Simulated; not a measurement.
The elements of this relaxed trial crystal are hidden behind letters.

```
lattice vectors (Å)
   2.9633   -1.7104    0.0000
   2.9633    1.7104    0.0000
  -2.0799    0.0000   17.2479
fractional positions
X 0.2229 0.2229 0.6851
X 0.7771 0.7771 0.3149
X 0.3889 0.3889 0.1573
X 0.0000 0.0000 0.0000
X 0.6111 0.6111 0.8427
Z 0.5000 0.5000 0.5000
Q 0.5323 0.5323 0.6157
Q 0.4677 0.4677 0.3843
Q 0.0833 0.0833 0.2357
Q 0.6945 0.6945 0.0786
Q 0.3055 0.3055 0.9214
Q 0.9167 0.9167 0.7643
```

Computed with an electronic-structure code, DFT PBE, scalar-relativistic, plane waves, PAW. Cutoff 420 eV, Γ-centred 12×12×4 mesh (12-atom cell), Gaussian smearing of 0.10 eV, no spin polarisation.

| Quantity | Value |
| --- | --- |
| Space group | C2/m (No. 12) |
| Conventional cell | a = 5.927 Å, b = 3.421 Å, c = 17.373 Å, β = 96.9° |
| Volume per atom | 14.57 Å³ |
| Density | 8.15 g/cm³ |
| Energy over the elements | −0.90 eV/atom |
| Gap on the 12×12×4 mesh of the 12-atom cell | 0 eV (the bands overlap slightly) |

Energies are uncorrected and count from the elements' standard states at the same level.

Task: X is a d-block element of period 5, Z is a d-block element of period 6 and Q is a p-block element of period 2. Which elements are they?

Result: X = Cd, Z = Hg, Q = O, so the formula is Cd5HgO6. Density times volume gives a mean mass of 8.15 × 14.57/1.6605 = 71.5 u per atom, and this set has 71.6 u. Cd on a site of symmetry m has 6 O at 2.31–2.40 Å; Hg has 2 O at 2.00 Å; around O on its first site lie 1 Hg at 2.00 Å and 3 Cd at 2.31 Å; 4 more sites not described. Other sets within the hints have nearly the same mass, so mass alone doesn't settle it; this one was computed.

Spin–orbit coupling, which can matter for Hg, is left out. This cell was reached by moving the atoms of another relaxed cell at random and relaxing again, last within the group found; it had no such test of its own.

Wall times with 12 atoms in the input, where recorded: PBE single point, 2.4 s; PBE cell relaxation, 2.5 min. They ran on 4 threads of Intel Xeon 6975P-C (Granite Rapids). Launch command: `dft run input.yaml --threads 4 --pin off --max-ram 8192MiB --backend cpu --events-out ev --progress --plain --runs-dir out`. The times give a sense of scale, and aren't a controlled comparison. The hosts were shared, and the program was a development build.
